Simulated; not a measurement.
A free-standing 1T monolayer of TiS2, relaxed with r2SCAN in a plane-wave code. The sheet's in-plane cell has a = 3.425 Å, b = 3.425 Å (γ = 120.0°), and its outermost atoms lie 2.80 Å apart along the normal. Ti has 6 S at 2.42 Å; S has 3 Ti at 2.42 Å.

The axes x, y and z are those of this cell:
```
CELL_PARAMETERS angstrom
3.42550 0.00000 0.00000
-1.71275 2.96657 0.00000
0.00000 0.00000 30.11318
ATOMIC_POSITIONS crystal
Ti 0.00000 0.00000 0.29887
S 0.33333 0.66667 0.34540
S 0.66667 0.33333 0.25234
```
Periodic in the plane only; c spans the vacuum.

Unstrained: The r2SCAN gap is indirect, 0.349 eV (Γ to M), below the direct gap of 0.646 eV at Γ. HSE06 gives an indirect gap of 0.840 eV, from Γ to M; the least direct gap is 1.202 eV at Γ. Meshes: r2SCAN 12×12×1, HSE06 6×6×1. Strains are changes of length per length, and xy shears are angles. After each strain the atoms were relaxed again with r2SCAN within the symmetry that the strain leaves, so tilts or polar shifts that break it weren't tested; points keep the names that they have in the unstrained zone. The calculation is spin-unpolarised, and the structure need not be a phase that has been made.

Q: Apply uniaxial -5.0 % along y, other directions held. How far does the gap move, against the unstrained cell?

A: r2SCAN: gap 0.35 before, none (overlap 0.17) after (eV); it has closed. HSE06: the gap goes from 0.840 to 0.246 eV (-0.594 eV). The r2SCAN energy rises by 24.2 meV an atom.

Q: Apply in-plane biaxial +1.0 %. How far does the gap move, against the unstrained cell?

A: r2SCAN: the gap goes from 0.349 to 0.461 eV (+0.112 eV); with r2SCAN the top three valence levels at Γ, grouped 2+1 from the top over 1353 meV, become 2+1 over 1196 meV. HSE06: the gap goes from 0.840 to 0.970 eV (+0.130 eV). The r2SCAN energy rises by 2.2 meV an atom.

Q: Apply xy shear, engineering strain (angle) +5.0 %. How far does the gap move, against the unstrained cell?

A: r2SCAN: the gap goes from 0.349 to 0.141 eV (-0.208 eV); so small a gap is at the limit of these settings. HSE06: the gap goes from 0.840 to 0.609 eV (-0.231 eV). The r2SCAN energy rises by 9.3 meV an atom.

Overlapping bands make a metal at that level, for which these meshes are coarse; small forces, stresses and energy differences are uncertain. A small overlap in a semilocal functional can be an artefact that a hybrid or GW lifts.

The meshes of the hybrids are coarse, so their gaps aren't converged to the digits shown.

The splittings at Γ are without spin-orbit coupling, which regroups them where it is of like size.

Wall times with 3 atoms in the input: r2SCAN single point (4 runs), 5.8 to 18 s each; HSE06 single point (4 runs), 54 s to 2.8 min each. They ran on 4 threads of Arm Neoverse V2. Launch command: `dft run input.yaml --threads 4 --pin off --max-ram 5529MiB --backend cpu --events-out ev --progress --plain --runs-dir out`. The times give a sense of scale, and aren't a controlled comparison. The hosts were shared with other jobs. The program was a development build.
